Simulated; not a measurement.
# Mo3S4 at a changed volume — coordination and S-33 quadrupole coupling

Cell: a COD entry, relaxed with PBE at fixed cell and then changed (volume scaled by 0.98, ions relaxed).

Space group R-3:H (No. 148); a = 9.1383, c = 10.8070 Å, γ = 120.00°.

```
site  Wyckoff  site symmetry       x       y       z
  Mo      18f              1  0.8215  0.8383  0.3889
  S7       6c             3.  0.0000  0.0000  0.2172
  S9      18f              1  0.9668  0.6801  0.4185
```

One atom of each set is listed; the run and its k-mesh use a cell of 14 atoms with edges of 6.39, 6.39, 6.39 Å.

Level of theory: DFT, PBE, plane waves and PAW, scalar-relativistic, 420 eV cutoff, Γ-centred 6×6×6 k-points, Fermi–Dirac smearing 0.05 eV.

Q(S-33) = -69.40 mb.

Task: Order the S environments from the weakest to the strongest quadrupole coupling.
A. S7: 3 Mo at 2.42 Å
B. S9: 4 Mo at 2.40–2.45 Å

Result: A (1.79 MHz, η = 0.00), B (7.11 MHz, η = 0.91).

An axis of threefold or higher order runs through S7, so V_zz lies along it and η is zero.

The run finds no gap above 0.1 eV (a metal, or nearly one), so the gradients can move by 10 % or more with the k-mesh. Without spin–orbit coupling (the program notes it for Mo) the gradients can shift by some per cent, and by up to a factor of two, as the program warns.

The run behind this (14 atoms in its input) needed 59 s of wall time on 4 threads of Intel Xeon Platinum 8259CL (Skylake/Cascade Lake), with a peak memory of 1.3 GiB. Launch command: `dft run input.yaml --threads 4 --pin off --max-ram 8192MiB --backend cpu --events-out ev --progress --plain --runs-dir out`. The host was shared, so the time is rough. The program was a development build.
